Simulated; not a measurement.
# ThTe (CrB type): how the settings move a single-point run

How sensitive is a single-point run of ThTe (CrB type) to its settings? A reference run comes first, then three runs with altered input.

Program: an electronic-structure code. Level of theory: reference: DFT PBEsol, scalar-relativistic, plane waves, PAW. These are calculated values, not measurements.

## 1. The structure to begin with

Symmetry: Cmcm, No. 63, orthorhombic system. The conventional cell has a = 3.785 Å, b = 11.713 Å, c = 5.176 Å, α = 90.00°, β = 90.00°, γ = 90.00°. Around Th (site symmetry m2m) lie 7 Te at 3.17 to 3.28 Å. Around Te (site symmetry m2m) lie 7 Th at 3.17 to 3.28 Å.

As a file:

```
CELL_PARAMETERS angstrom
1.89244 -5.85628 0.00000
1.89244 5.85628 0.00000
0.00000 0.00000 5.17631
ATOMIC_POSITIONS crystal
Th 0.87339 0.12661 0.25000
Th 0.12661 0.87339 0.75000
Te 0.60254 0.39746 0.25000
Te 0.39746 0.60254 0.75000
```

## 2. The reference run

Contents of input.yaml:

```yaml
crystal:
  lattice:
    - [1.8924375085, -5.8562794543, 0.0]
    - [1.8924375085, 5.8562794543, 0.0]
    - [0.0, 0.0, 5.176310172]
  atoms:
    - { symbol: Th, position: [0.8733851806, 0.1266148194, 0.25] }
    - { symbol: Th, position: [0.1266148194, 0.8733851806, 0.75] }
    - { symbol: Te, position: [0.602542401, 0.397457599, 0.25] }
    - { symbol: Te, position: [0.397457599, 0.602542401, 0.75] }
basis:
  ecutwfc: 420
  ecutrho_ratio: 4
kpoints:
  mp_grid: { grid: [8, 8, 6] }
  band_path:
    path:
      - [[0.0, 0.0, 0.0], [-0.5, 0.5, 0.0], [-0.27610595, 0.72389405, 0.0]]
      - [[0.27610595, 0.27610595, 0.0], [0.0, 0.0, 0.0], [0.0, 0.0, 0.5], [0.27610595, 0.27610595, 0.5]]
      - [[-0.27610595, 0.72389405, 0.5], [-0.5, 0.5, 0.5], [-0.5, 0.5, 0.0]]
      - [[0.0, 0.0, 0.0], [0.0, 0.5, 0.0], [0.0, 0.5, 0.5], [0.0, 0.0, 0.5], [-0.5, 0.5, 0.5]]
    npoints: 14
hamiltonian:
  xc: pbesol
scf:
  occupations: { method: gaussian, width: 0.05 }
  n_extra_bands: 19
output:
  forces: true
  stress: true
  eigenvalues: true
  populations: true
  hubbard: { sites: [{ species: Th, l: f }] }
  dos: { projected: true, de: 0.02, nscf_kmesh: { grid: [12, 12, 9] } }
  bader: false
  write_density: true
  write_potential: true
  elf: true
  volumetric_format: npy
```

Launch:

```sh
$ dft run input.yaml --threads 4 --pin off --max-ram 4096MiB --backend cpu --events-out ev --progress --plain --runs-dir out
```

## 3. Changed: hubbard.sites [{species: Th, l: f, u_eff: 5.0}], hubbard.double_counting amf

Contents of input.yaml:

```yaml
crystal:
  lattice:
    - [1.8924375085, -5.8562794543, 0.0]
    - [1.8924375085, 5.8562794543, 0.0]
    - [0.0, 0.0, 5.176310172]
  atoms:
    - { symbol: Th, position: [0.8733851806, 0.1266148194, 0.25] }
    - { symbol: Th, position: [0.1266148194, 0.8733851806, 0.75] }
    - { symbol: Te, position: [0.602542401, 0.397457599, 0.25] }
    - { symbol: Te, position: [0.397457599, 0.602542401, 0.75] }
basis:
  ecutwfc: 420
  ecutrho_ratio: 4
kpoints:
  mp_grid: { grid: [8, 8, 6] }
hamiltonian:
  xc: pbesol
  hubbard: { sites: [{ species: Th, l: f, u_eff: 5.0 }], double_counting: amf }
scf:
  occupations: { method: gaussian, width: 0.05 }
output:
  forces: true
  stress: true
```

## 4. Variant: occupations.method fermi_dirac, occupations.width 0.2

Contents of input.yaml:

```yaml
crystal:
  lattice:
    - [1.8924375085, -5.8562794543, 0.0]
    - [1.8924375085, 5.8562794543, 0.0]
    - [0.0, 0.0, 5.176310172]
  atoms:
    - { symbol: Th, position: [0.8733851806, 0.1266148194, 0.25] }
    - { symbol: Th, position: [0.1266148194, 0.8733851806, 0.75] }
    - { symbol: Te, position: [0.602542401, 0.397457599, 0.25] }
    - { symbol: Te, position: [0.397457599, 0.602542401, 0.75] }
basis:
  ecutwfc: 420
  ecutrho_ratio: 4
kpoints:
  mp_grid: { grid: [8, 8, 6] }
hamiltonian:
  xc: pbesol
scf:
  occupations: { method: fermi_dirac, width: 0.2 }
output:
  forces: true
  stress: true
```

## 5. Variant: mp_grid.grid [10, 10, 8]

Contents of input.yaml:

```yaml
crystal:
  lattice:
    - [1.8924375085, -5.8562794543, 0.0]
    - [1.8924375085, 5.8562794543, 0.0]
    - [0.0, 0.0, 5.176310172]
  atoms:
    - { symbol: Th, position: [0.8733851806, 0.1266148194, 0.25] }
    - { symbol: Th, position: [0.1266148194, 0.8733851806, 0.75] }
    - { symbol: Te, position: [0.602542401, 0.397457599, 0.25] }
    - { symbol: Te, position: [0.397457599, 0.602542401, 0.75] }
basis:
  ecutwfc: 420
  ecutrho_ratio: 4
kpoints:
  mp_grid: { grid: [10, 10, 8] }
hamiltonian:
  xc: pbesol
scf:
  occupations: { method: gaussian, width: 0.05 }
output:
  forces: true
  stress: true
```

**Question.** What will these runs give? Wanted: for each run, ending; energy change; pressure; gap; force.

**Answer**, as computed:

| run | ending | energy change | pressure (GPa) | gap (eV) | force (eV/Å) | cycles | time |
| --- | --- | --- | --- | --- | --- | --- | --- |
| reference | converged | 0 | 0.0 | 0.00 | 0.00 | 7 | 23 s |
| 1: hubbard.sites [{species: Th, l: f, u_eff: 5.0}], hubbard.double_counting amf | converged | -6.2 meV/atom (U changed: no physical gain or loss) | -0.1 | 0.00 | 0.01 | 8 | 6.4 s |
| 2: occupations.method fermi_dirac, occupations.width 0.2 | converged | +5.1 meV/atom (σ→0) | 0.4 | 0.00 | 0.05 | 6 | 5.4 s |
| 3: mp_grid.grid [10, 10, 8] | converged | -1.2 meV/atom | 0.0 | 0.00 | 0.03 | 7 | 7.5 s |

Times don't compare one to one where runs were asked for different outputs or read a saved state (see the inputs); cycles may leave out searches for a lower state.

Residual by cycle in the longest SCF loop of each run; runs are numbered as in the table. The quantity is the density residual dr2, in eV.

| cycle | reference | run 1 | run 2 | run 3 |
| --- | --- | --- | --- | --- |
| 1 | 0.0263 | 3.79 | 0.0152 | 0.028 |
| 2 | 0.00963 | 0.934 | 0.0063 | 0.0111 |
| 3 | 2.2e-4 | 0.0531 | 1.9e-4 | 2.8e-4 |
| 4 | 4.3e-5 | 9.9e-4 | 3.2e-5 | 4.4e-5 |
| 5 | 2.3e-6 | 1.4e-4 | 2.7e-6 | 2.4e-6 |
| 6 | 2.0e-7 | 8.1e-6 | 1.1e-7 | 2.0e-7 |
| 7 | 1.5e-8 | 2.2e-7 | - | 9.0e-9 |
| 8 | - | 8.8e-9 | - | - |

What this shows: A changed U is a change of model: its shifts are not errors of convergence.

Timing: 4 timed runs behind this (inputs of 4 atoms) needed 5.4 to 23 s of wall time each, on 4 threads of Arm Neoverse V2. Among them: PBEsol single point, 23 s. The hosts were shared, and the program was a development build.
